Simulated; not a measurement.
Calculated field gradients at the nuclei for Ta₃N₅ under strain

The cell is a refined structure from the COD, relaxed with PBE at fixed cell and then changed (z stretched by 2 %, ions relaxed).

```xyz
16
Lattice="1.9431 -5.1059 0.0000 1.9431 5.1059 0.0000 0.0000 0.0000 10.4676" Properties=species:S:1:pos:R:3 pbc="T T T"
Ta    1.9431   -3.0910    7.8507
Ta    1.9431    3.0910    2.6169
Ta    1.9431   -3.7379    0.6172
Ta    1.9431    3.7379    5.8510
Ta    1.9431    3.7379    9.8504
Ta    1.9431   -3.7379    4.6166
N     1.9431    2.7002    7.8507
N     1.9431   -2.7002    2.6169
N     1.9431   -4.6250    6.4776
N     1.9431    4.6250    1.2438
N     1.9431    4.6250    3.9900
N     1.9431   -4.6250    9.2238
N     1.9431   -1.9571    6.0143
N     1.9431    1.9571    0.7805
N     1.9431    1.9571    4.4534
N     1.9431   -1.9571    9.6872
```

Sites (sets of like atoms) are named by element and the number of their first atom in this list.

Method: Kohn–Sham DFT, PBE, plane waves and PAW, scalar-relativistic, 420 eV cutoff, Γ-centred 8×8×3 k-points, Fermi–Dirac smearing 0.02 eV.

C_Q = eQV_zz/h, which is 24.18 MHz for Q = 1 b and V_zz = 10²¹ V/m²; η = (V_xx − V_yy)/V_zz. ν_Q = 3|C_Q|/[2I(2I − 1)].

¹⁸¹Ta: I = 7/2, Q = 3170 mb; N-14: I = 1, Q = 20.44 mb. Nuclear quadrupole moments: year-2017 set (Pyykkö).

(1) Give the quadrupolar parameters of the distinct sites.

## Answers

(1) 

```
site  atoms (order as listed)          first shell  C_Q (MHz)     η  ν_Q (MHz)
 Ta1                     1, 2   6 N at 2.06–2.16 Å       -667  0.57       47.7
 Ta3               3, 4, 5, 6   6 N at 1.95–2.26 Å       1038  0.57       74.2
  N7                     7, 8  4 Ta at 2.06–2.25 Å      0.492  0.08      0.738
  N9            9, 10, 11, 12  3 Ta at 1.95–2.06 Å      -1.24  0.61       1.86
 N13           13, 14, 15, 16  4 Ta at 2.04–2.26 Å      0.331  0.09      0.496
```

Without spin–orbit coupling the gradients at and beside Ta can be off by some per cent, at some sites by more. With these PAW files V_zz is typically within 2 to 3 % of all-electron values, but misses above 10 % occur on Ta.

Timing: the run behind this (16 atoms in its input) needed 57 s (wall time) on 4 threads of Arm Neoverse V2, with a peak memory of 1.1 GiB. Command: `dft run input.yaml --threads 4 --pin off --max-ram 8192MiB --backend cpu --events-out ev --progress --plain --runs-dir out`. The host was shared, and the program was a development build.
